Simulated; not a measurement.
## LaY3O6 (P1) at 2 levels of theory

One geometry, relaxed with PBE; plane waves with PAW potentials, scalar-relativistic. No spin polarisation. Gaps are the least over mesh and band path; pressure is positive in compression.

```cif
data_structure
_symmetry_space_group_name_H-M 'P1'
_symmetry_Int_Tables_number 1
_cell_length_a 4.2271
_cell_length_b 4.3874
_cell_length_c 9.1321
_cell_angle_alpha 82.294
_cell_angle_beta 79.990
_cell_angle_gamma 88.111
_cell_volume 165.27
loop_
_atom_site_label
_atom_site_type_symbol
_atom_site_symmetry_multiplicity
_atom_site_Wyckoff_symbol
_atom_site_fract_x
_atom_site_fract_y
_atom_site_fract_z
_atom_site_occupancy
La1 La 1 a 0.86199 0.12095 0.29809 1
Y1 Y 1 a 0.64330 0.29290 0.79880 1
Y2 Y 1 a 0.45789 0.71365 0.08852 1
Y3 Y 1 a 0.25066 0.88415 0.61081 1
O1 O 1 a 0.93255 0.65721 0.17656 1
O2 O 1 a 0.17721 0.36754 0.70591 1
O3 O 1 a 0.53953 0.22102 0.05281 1
O4 O 1 a 0.76316 0.05608 0.56192 1
O5 O 1 a 0.34584 0.90223 0.36445 1
O6 O 1 a 0.52787 0.78428 0.84213 1
```

```csv
level,cutoff (eV),k mesh,gap (eV),pressure (GPa)
PBE,420,6×6×4,3.65,0.0
```

Task: What comes out on the same cell with r2SCAN?

Result:
```
 level  cutoff (eV)  k mesh  gap (eV)  pressure (GPa)
r2SCAN          500   6×6×4      4.06            -1.7
```

Spin-orbit coupling matters for the bands of heavy elements and is left out.

It was reached by relaxing an invented guess, and it needn't be the stable form of this composition.

Wall times with 10 atoms in the input, where recorded: PBE single point, 2.2 min; r2SCAN single point, 2.8 min; PBE cell relaxation, 4.2 min. They ran on 4 threads of Intel Xeon at 2.7 GHz. Launch command: `dft run input.yaml --threads 4 --pin off --max-ram 8192MiB --backend cpu --events-out ev --progress --plain --runs-dir out`. This isn't a like-for-like benchmark. The hosts were shared, so the times are rough. The program was a development build.
